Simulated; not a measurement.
Input

```yaml
crystal:
  lattice:
    - [4.2877022914, 0.0, 0.0]
    - [-2.1438511457, 3.7132591082, 0.0]
    - [0.0, 0.0, 2.4553393657]
  atoms:
    - { symbol: Si, position: [1.0, 0.0, 0.0] }
    - { symbol: Si, position: [0.3333333333, 0.6666666667, 0.5] }
    - { symbol: Si, position: [0.6666666667, 0.3333333333, 0.5] }
hamiltonian:
  xc: pbe
  pseudopotentials:
    kind: paw
    paw:
      Si: "pseudopotentials/Si.paw"
basis:
  ecutwfc: 420
  fft_grid_basis: typed
kpoints:
  mp_grid: { grid: [9, 9, 14], shift: [0, 0, 0] }
magnetization:
  spin_polarized: false
scf:
  occupations: { method: fermi_dirac, width: 0.1 }
  lower_state_search: "off"
output:
  stress: true
```

Terminal output

```
Engine: dft, x86_64-unknown-linux-gnu
Pseudopotentials: kind: paw
Pseudopotential: Si, paw, valence charge 4, recommended cutoff 420 eV (normal) 
Functional definition: PBE
  parameter kappa = 0.804
  parameter beta = 0.06672455060314922
  exchange = pbe_x(kappa = kappa, mu = beta*pi^2/3)
  correlation = pbe_c(beta = beta)
Crystal: 3 atoms, lattice volume = 39.092 Å³
Basis set: ecut = 420 eV, 747 PW (Γ)
Bands: 10, of which v1, the nominal top of the filled ones, is band 6 counted from 1 (5 counted from 0)
Symmetry: 24 space group operations
Space group: P6/mmm (ITA 191), of the structure as read, at distance tolerance 3.4e-5 Å
k-points: 96 of 1134
Non-local potential: Si, projectors of the file, l = 0: 2, l = 1: 2, l = 2: 2
PAW form: soft (Blöchl's): semilocal exchange-correlation on the pseudo side does not see the compensation charge
PAW one-centre angular grid: Si, 110 points (default); XC on 64 Gauss nodes
Initial density: superposition of atomic densities (neutral atoms: chi_scale 0, normalization atom), corrected by the library's trained network
Initial wavefunctions: pseudopotential atomic-orbital guess
Functional: x = pbe(κ = 0.804, μ = 0.2195149727645171), c = pbe(β = 0.06672455060314922)
SCF iter   1: F=—  HF=-1905.731076 eV  |F-HF|=—  |Δ(HF+E_count)|=         —  Δρ=2.78e-3  dr2=3.56e-3  ethr=1.77e-3  ⟨swp⟩=5.2  Hψ=6803  notcnv=0
SCF iter   2: F=—  HF=-1905.730936 eV  |F-HF|=—  |Δ(HF+E_count)|=   1.40e-4  Δρ=1.52e-3  dr2=9.20e-4  ethr=2.97e-5  ⟨swp⟩=1.2  Hψ=1779  notcnv=0
SCF iter   3: F=—  HF=-1905.730890 eV  |F-HF|=—  |Δ(HF+E_count)|=   4.62e-5  Δρ=1.51e-4  dr2=1.91e-5  ethr=7.67e-6  ⟨swp⟩=2.2  Hψ=1477  notcnv=0
SCF iter   4: F=—  HF=-1905.730886 eV  |F-HF|=—  |Δ(HF+E_count)|=   4.12e-6  Δρ=2.48e-5  dr2=2.64e-7  ethr=1.59e-7  ⟨swp⟩=2.4  Hψ=1481  notcnv=0
iter 5 did not close the SCF: its close was put off for the readings that it lacked (scf_convergence_deferred on its scf_iter line)
SCF iter   5: F=-1905.730886 eV  HF=-1905.730886 eV  |F-HF|=1.66e-10  |Δ(HF+E_count)|=   4.34e-9  Δρ=2.73e-6  dr2=2.81e-9  ethr=2.20e-9  ⟨swp⟩=2.4  Hψ=1568  notcnv=0
SCF iter   6: F=-1905.730886 eV  HF=-1905.730886 eV  |F-HF|=1.77e-11  |Δ(HF+E_count)|=   1.36e-9  Δρ=2.98e-7  dr2=1.80e-11  ethr=2.34e-11  ⟨swp⟩=1.2  Hψ=2949  notcnv=0
SCF 1 converged in 6 iterations: F = -1905.730886 eV  dr2 = 1.80e-11
SCF converged after 6 iterations
Free energy (F): -1905.730886 eV
Harris-Foulkes:  -1905.730886 eV  (|F-HF|=1.77e-11)
Internal energy: -1905.692908 eV  (E = F + TS)
E sigma→0 (E₀):  -1905.711897 eV
Entropy (-TS):   -0.037978 eV (-12.659 meV/atom)
Fermi energy:    12.123615 eV
--- Per-component energies (eV) ---
  E_band       = 73.267466
  E_kinetic    = 130.638417
  E_local      = 16.774767  (includes V_loc(G=0)·N_el)
  E_nonlocal   = 77.397330
  E_hartree    = 1.132055
  E_xc         = -171.119675
  E_vxc        = -147.560364  (∫ρ·V_xc dr)
  E_paw        = -1537.088366  (= ΣΔE_a)
  E_vpaw       = -6.246819  (= ΣTr[D̂ρ^β])
  E_aug_tail   = 0.000021  (compensation charges beyond the density's cutoff)
  E_ewald      = -423.427457
  E_smearing   = -0.037978  (= −TS)
  E_closure    = 0.000000  (closes the sum)
  Σ components = -1905.730886   (vs F -1905.730886, Δ=0.00e0)
--- Stress (GPa, compression-positive) ---
       13.670607       0.000000      -0.000000
        0.000000      13.670607      -0.000000
       -0.000000      -0.000000      20.336420
  P = ⅓ Tr σ = 15.8925 GPa (158.925 kbar)
```

Launched by

```sh
dft run input.yaml --threads 1 --pin off --max-ram 3584MiB --backend cpu --events-out ev --progress --plain --runs-dir out
```

On 1 thread of Intel(R) Xeon(R) Platinum 8259CL CPU @ 2.50GHz (Skylake/Cascade Lake) (shared host) this took about 5 s of wall time and 4 s of CPU time.
